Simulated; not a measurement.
This ZrCl structure is the end of a relaxation. The cell was found from a structure generator's guess, not taken from experiment.

All numbers below come from DFT PBE, scalar-relativistic, plane waves, PAW. Cutoff 420 eV, Γ-centred mesh, Gaussian smearing, no spin polarisation.

```
Zr Cl
1.0
     1.59607    0.92149    4.33600
    -1.59607    0.92149    4.33600
     0.00000   -1.84299    4.33600
Zr Cl
1 1
Direct
  0.50000 0.50000 0.50000
  0.00000 0.00000 0.00000
```

The zero of energy is the elements' standard structures at the same level (Cl₂ as a molecule); no fitted shifts are applied.

Question: What space group does it have?

Answer: R-3m (No. 166). Conventional cell: a = 3.192 Å, c = 13.008 Å. Zr is surrounded by 6 Cl at 2.85 Å and 6 Zr at 3.19 Å; Cl is surrounded by 6 Zr at 2.85 Å and 6 Cl at 3.19 Å.

Question: How far does it lie from the elements in energy?

Answer: −0.69 eV/atom. A negative formation energy is needed for stability but isn't enough: competing phases decide.

Question: Is it a metal?

Answer: Yes, bands cross the Fermi level on the 24×24×24 mesh.

The last run used a 24×24×24 mesh for its 2-atom cell and Gaussian smearing of 0.10 eV. An odd number of electrons in the primitive cell allows no gap without spin; a larger cell or a magnetic state could open one. Symmetry constrained the relaxation, so the result can be a saddle point.

Wall times with 2 atoms in the input, where recorded: PBE single point (2 runs), 4.1 to 7.6 s each; PBE cell relaxation (2 runs), 64 s to 8 min each. They ran on one thread of Intel Xeon at 2.5 GHz (Skylake/Cascade Lake). Each time covers all that its run computed. The hosts were shared, so the times are rough. The program was a development build.
